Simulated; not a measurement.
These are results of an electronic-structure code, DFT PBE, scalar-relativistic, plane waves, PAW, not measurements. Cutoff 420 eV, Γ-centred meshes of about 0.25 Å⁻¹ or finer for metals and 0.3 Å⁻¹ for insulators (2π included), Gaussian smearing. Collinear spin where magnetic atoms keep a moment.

All energies are static (0 K, no zero-point motion).

Two relaxed structures of TiSb2N3:

A. (ferromagnetic moments up to 0.5 μB) Space group P-4m2 (No. 115), tetragonal, a = 3.108 Å, c = 9.323 Å. Around Ti lie 4 N at 2.20 Å; around Sb lie 5 N at 2.20–2.28 Å; N on a site of symmetry 2mm is surrounded by 5 Sb at 2.20–2.28 Å; around N on a site of symmetry -4m2 lie 4 Ti at 2.20 Å.

B. (no moments) Space group Pmm2 (No. 25), orthorhombic, a = 3.470 Å, b = 3.488 Å, c = 7.948 Å. Ti is surrounded by 3 N at 1.91–1.95 Å, 2 N at 2.85 Å and 6 Sb at 3.26–3.32 Å; Sb on its first site is surrounded by 4 N at 2.51 Å, 4 N at 3.09 Å and 2 Ti at 3.26 Å; Sb on its second site has 4 N at 2.48 Å; N on its first site has 1 N at 1.37 Å and 4 Sb at 2.51 Å; N on its second site is surrounded by 1 N at 1.37 Å and 2 Ti at 1.95 Å; 1 more site not described.

Question: Which would you expect to be lower, and how large is the difference?

Answer: A is lower, by 45 meV/atom. A has space group P-4m2 (No. 115), 15.0 Å³/atom and no gap on its mesh; B has space group Pmm2 (No. 25), 16.0 Å³/atom and no gap. Counting N atoms around Sb and Ti (those within 1.25 times the shortest such distance or 1.15 times the sum of covalent radii; the shortest distance is added where it is long for a bond; a slash parts the counts of unlike sites), A has Ti 4, Sb 5 and B has Ti 3, Sb 4 from 2.5 Å/4+4 from 2.5 Å. B holds N–N pairs (shortest 1.37 Å); in A the shortest N–N distance is 2.72 Å. Their magnetic states differ too, which can make part of the margin. The denser one is the lower, and pressure would at first widen the difference. Even the lower one lies +0.29 eV/atom against the reference forms of the elements (uncorrected), so neither is stable at this level. Both come from trial cells of a structure search, whose lowest cell (R-3m, 14.4 Å³/atom) lies 83 meV/atom below the lower of the two.

Spin–orbit coupling, which can matter for Sb, is left out. Another magnetic order may lie lower. Cells relaxed within their symmetry can be saddle points. Some structure types and database cells were kept out of the candidates from the start, so a known form may be missing.

Time and hardware: 3 of the runs behind this (PBE cell relaxation; inputs of 6 atoms) took 50 s to 6.6 min of wall time each, on one thread of Arm Neoverse V1. Launch command: `dft run input.yaml --threads 1 --pin off --max-ram 2560MiB --backend cpu --events-out ev --progress --plain --runs-dir out`. The hosts were shared with other jobs. The program was a development build.
